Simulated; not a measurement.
A single-point calculation of AlBSb₂ as one 8-atom ordering (Cm) on the zincblende lattice with the program, at the level HSE06. The geometry is the r2SCAN minimum.

Input (YAML):
```yaml
crystal:
  lattice:
    - [6.6481725274, -2.0021561055, 0.022219053]
    - [6.6481725274, 2.0021561055, 0.022219053]
    - [-1.1859110914, 0.0, 7.027476587]
  atoms:
    - { symbol: B, position: [-0.0034780705, -0.0034780705, -0.0209857485] }
    - { symbol: Al, position: [0.5036950556, 0.5036950556, 0.5015815762] }
    - { symbol: B, position: [0.254991371, 0.254991371, 0.7668239062] }
    - { symbol: Al, position: [0.7461351649, 0.7461351649, 0.246008894] }
    - { symbol: Sb, position: [0.5454558804, 0.5454558804, 0.1477286838] }
    - { symbol: Sb, position: [0.0786511837, 0.0786511837, 0.7166989465] }
    - { symbol: Sb, position: [0.8207462364, 0.8207462364, 0.919258722] }
    - { symbol: Sb, position: [0.3038031786, 0.3038031786, 0.4728850197] }
kpoints:
  mp_grid: { grid: [4, 4, 2] }
  band_path:
    path:
      - [0.0, 0.0, 0.0]
      - [-0.2732935923, 0.2732935923, 0.0]
      - [0.2732935923, 0.7267064077, 0.0]
      - [0.5, 0.5, 0.0]
      - [0.5, 0.5, -0.5]
      - [0.2662053307, 0.7337946693, -0.5]
      - [-0.2662053307, 0.2662053307, -0.5]
      - [0.0, 0.0, -0.5]
      - [0.0, 0.5, -0.5]
    npoints: 1
hamiltonian:
  xc: hse06
scf:
  occupations: { method: fixed }
  n_extra_bands: 6
output:
  forces: true
  stress: true
  eigenvalues: true
```

Command: `dft run input.yaml --threads 4 --pin off --max-ram 6451MiB --backend cpu --events-out ev --progress --plain --runs-dir out`. It took 3.3 min on 4 threads of Arm Neoverse V1, on a shared host, load about 0.5 per core; peak host memory 2.9 GiB.

The log, with set-up remarks and timings taken out:
```
Functional definition: HSE06
Crystal: 8 atoms, lattice volume = 187.186 Å³
Basis set: ecut = 420 eV, 3647 PW (Γ)
Bands: 42, of which v1, the nominal top of the filled ones, is band 36 counted from 1 (35 counted from 0)
Symmetry: 2 space group operations
Space group: Cm (ITA 8)
k-points: 14 of 32 (time reversal used)
[warm-up without exact exchange]
SCF 1 stopped early in 7 iterations: F = -27322.778409 eV  dr2 = 9.49e-7
[exact exchange on]
Exchange kernel: α = 0.2500, screened, ω = 0.2079 Å⁻¹, Wigner–Seitz truncation, v(0) = 1033.8701 eV·Å³, q-mesh 4×4×2
SCF 2 stopped early in 8 iterations: F = -27341.276487 eV  dr2 = 2.52e-6
hybrid outer 1: dexx = +1.908e-2 eV, tail = 1.01e-4 eV
SCF 3 converged in 5 iterations: F = -27341.276305 eV  dr2 = 3.10e-9
hybrid outer 2: dexx = +1.867e-6 eV, tail = 2.21e-8 eV, Δε = 1.55e-3 eV, ΔF = 3.17e-3 eV/Å
Free energy (F): -27341.276305 eV
Fermi energy:    8.098280 eV
--- Per-component energies (eV) ---
  E_band       = -862.456766
  E_kinetic    = 963.129955
  E_local      = -7331.743172
  E_nonlocal   = 1498.331181
  E_hartree    = 3334.091084
  E_xc         = -559.238079
  E_vxc        = -416.265983
  E_exx        = -179.819123
  E_paw        = -19378.998204
  E_vpaw       = -1884.451113
  E_ewald      = -5687.016365
  E_core_change = -0.013567
--- Forces (eV/Å), atoms counted from 1 ---
  atom   1  B     -0.00921      0.00000    -0.00859
  atom   2  Al      0.00159      0.00000    -0.02037
  atom   3  B     -0.00307      0.00000    -0.02719
  atom   4  Al    -0.00080      0.00000    -0.02915
  atom   5  Sb    -0.02560      0.00000    -0.07337
  atom   6  Sb      0.03777      0.00000      0.10205
  atom   7  Sb      0.04858      0.00000    -0.03787
  atom   8  Sb    -0.04928      0.00000      0.09450
--- Stress (GPa, compression-positive) ---
       -0.952351       0.000000       0.086801
        0.000000      -0.216022       0.000000
        0.086801       0.000000      -1.193989
  P = ⅓ Tr σ = -0.7875 GPa (-7.875 kbar)
--- Band table (eV; the first three rows and the last of 14) ---
  k-point 0: bands = […, 5.1560, 6.2592, 6.9975, 7.6133, 7.6881, 8.0983, 9.0589, 9.4326, 10.3715, 10.7295, …]
  k-point 1: bands = […, 4.9025, 5.4122, 6.1285, 6.5202, 6.8148, 7.3071, 9.7412, 9.8898, 10.8484, 10.9840, …]
  k-point 2: bands = […, 4.5198, 4.8504, 5.3099, 5.6669, 6.2839, 7.0795, 10.3878, 10.6661, 10.9910, 11.1297, …]
  k-point 13: bands = […, 4.8783, 5.4736, 5.6525, 5.9550, 6.9180, 7.6543, 9.3741, 9.8255, 10.5397, 11.0441, …]
```

The rows of the band table are 0: (0, 0, 0) = Γ, 1: (0, 0, -1/2) = A, 2: (0, 1/4, 0), 13: (-1/2, -1/2, -1/2) = M₂.

bands.tsv, columns around the gap (it counts bands from 0):
```tsv
# k_distance	band_31	band_32	band_33	band_34	band_35	band_36	band_37	band_38	band_39
# fermi_ev = 8.098280
# [0, 0, 0] at k_distance = 0.000000
# [-0.2732935923, 0.2732935923, 0] at k_distance = 0.857653
# [0.2732935923, 0.7267064077, 0] at k_distance = 1.358430
# [0.5, 0.5, 0] at k_distance = 2.069882
# [0.5, 0.5, -0.5] at k_distance = 2.516677
# [0.2662053307, 0.7337946693, -0.5] at k_distance = 3.250374
# [-0.2662053307, 0.2662053307, -0.5] at k_distance = 3.740015
# [0, 0, -0.5] at k_distance = 4.575423
# [0, 0.5, -0.5] at k_distance = 5.395712
# levels_relative_to = fermi_ev
0.000	-1.839	-1.101	-0.485	-0.410	0.000	0.961	1.334	2.273	2.631
0.858	-3.769	-3.743	-2.930	-2.666	-1.798	1.800	2.030	2.642	3.779
1.358	-3.769	-3.743	-2.930	-2.666	-1.798	1.800	2.030	2.642	3.779
2.070	-1.771	-1.414	-1.207	-0.828	-0.509	0.775	0.980	1.331	2.301
2.517	-2.625	-2.446	-2.143	-1.180	-0.444	1.276	1.727	2.441	2.946
3.250	-3.145	-3.140	-2.688	-2.283	-1.918	1.175	1.239	1.922	2.075
3.740	-3.145	-3.140	-2.688	-2.283	-1.918	1.175	1.239	1.922	2.075
4.575	-2.686	-1.970	-1.578	-1.284	-0.791	1.643	1.792	2.750	2.886
5.396	-3.372	-2.939	-2.702	-1.769	-1.657	1.016	1.248	1.298	1.840
```
In order the rows are Γ, C, C₂, Y₂, M₂, D, D₂, A, L₂.

HSE06 gives an indirect gap of 0.78 eV, from Γ to Y₂; the least direct gap is 0.96 eV at Γ. The mean pressure at these positions is -0.8 GPa, compression counted positive. (The program warns that its thresholds are loose for a hybrid's stress.) The largest force is 0.11 eV/Å.

No spin polarisation and no zero-point or thermal motion; the cell was built from a prototype and may be hypothetical.

Spin-orbit coupling is left out, which matters wherever the heavy atoms make up the band edges.

The meshes of the hybrids are coarse, so their gaps aren't converged to the digits shown.
